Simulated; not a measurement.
**Energy ranking of Sn3O2 structures**

Level of theory: DFT PBE, scalar-relativistic, plane waves, PAW. Settings: cutoff 420 eV, Γ-centred meshes spaced at most about 0.3 Å⁻¹, and about 0.25 Å⁻¹ or finer for metals (2π included), Gaussian smearing. No spin polarisation.

The zero of energy is the elements' standard structures at the same level (O₂ as a molecule); no fitted shifts are applied. The references include grey tin.

All energies are static (0 K, no zero-point motion). Only the structures computed here compete, so a lower one can exist. No dispersion correction is applied, so the spacing and binding between layers, chains or molecules are poorly described (P4/nmm, P-3m1, R-3m, R-3c), and this can change margins and order among such cells.

Invented guesses were relaxed alike, and ends that match in structure were merged. ΔE counts from the first row. Coordination counts O atoms around Sn (those within 1.25 times the shortest such distance or 1.15 times the sum of covalent radii; a plus sign parts nearer from farther groups; the shortest distance is added where it is long for a bond; a slash parts the counts of unlike sites). The ends were matched against large subsets of the Crystallography Open Database and the Materials Project, so a missing match doesn't prove that a structure is unreported.

| # | reached from | type and space group | atoms | Å³/atom | coordination | ΔE (meV/atom) | gap on mesh (eV) | in databases |
| --- | --- | --- | --- | --- | --- | --- | --- | --- |
| 1 | a cell proposed by chemical analogy | P4/nmm (No. 129) | 10 | 21.2 | Sn 4/4 from 4.3 Å | 0 | 0.00 | no match |
| 2 | a cell proposed by chemical analogy | I4/mmm (No. 139) | 5 | 19.1 | Sn 4/8 from 3.9 Å | 98 | 0.00 | no match |
| 3 | a cell proposed by chemical analogy | P-4m2 (No. 115) | 5 | 22.3 | Sn 4/2+8 from 4.0 Å | 124 | 0.00 | no match |
| 4 | anti-A-type sesquioxide type (P-3m1) | P-3m1 (No. 164) | 5 | 19.7 | Sn 3/6 from 3.0 Å | 269 | 0.00 | no match |
| 5 | anti-tetradymite type (R-3m) | R-3m (No. 166) | 5 | 21.0 | Sn 3/6 from 3.3 Å | 285 | 0.00 | no match |
| 6 | anti-corundum type (R-3c) | R-3c (No. 167) | 10 | 19.4 | Sn 2+2 | 353 | 0.00 | no match |
| 7 | Mg3P2 type (Pn-3m) | Pn-3m (No. 224) | 10 | 22.4 | Sn 4 from 2.6 Å | 779 | 0.00 | no match |

The lowest: Space group P4/nmm (No. 129), tetragonal, a = 3.786 Å, c = 14.807 Å. Sn on its first site is surrounded by 4 O at 2.25 Å and 12 Sn at 3.59–3.79 Å; around Sn on its second site lie 4 O at 2.23 Å; Sn on its third site is surrounded by 4 Sn at 3.31 Å and 8 Sn at 3.79 Å; around O lie 4 Sn at 2.23–2.25 Å and 4 O at 2.68 Å. Its energy over the elements is −0.92 eV/atom. A negative formation energy is needed for stability but isn't enough: competing phases decide. An observed structure of this formula, if there is one, may be missing.

```
CELL_PARAMETERS angstrom
3.78627 0.00000 0.00000
0.00000 3.78627 0.00000
0.00000 0.00000 14.80721
ATOMIC_POSITIONS crystal
Sn 0.00000 0.50000 0.25362
Sn 0.50000 0.00000 0.09252
Sn 0.50000 0.00000 0.74638
Sn 0.00000 0.50000 0.90748
Sn 0.50000 0.00000 0.43455
Sn 0.00000 0.50000 0.56545
O 0.50000 0.50000 0.17198
O 0.00000 0.00000 0.17198
O 0.50000 0.50000 0.82802
O 0.00000 0.00000 0.82802
```

The second: Space group I4/mmm (No. 139), tetragonal, a = 3.750 Å, c = 13.579 Å. Sn on a site of symmetry 4mm has 4 O at 2.23 Å and 8 Sn at 3.43–3.60 Å; Sn on a site of symmetry 4/mmm is surrounded by 8 Sn at 3.43 Å, 4 Sn at 3.75 Å and 8 O at 3.88 Å; O has 4 Sn at 2.23 Å, 4 O at 2.65 Å, 4 O at 3.75 Å and 4 Sn at 3.88 Å. Counting O atoms around Sn, the first has Sn 4/4 from 4.3 Å and the second has Sn 4/8 from 3.9 Å. Cells relaxed within their symmetry can be saddle points. Some candidate types were left out of the draw beforehand, so a known form may be missing.
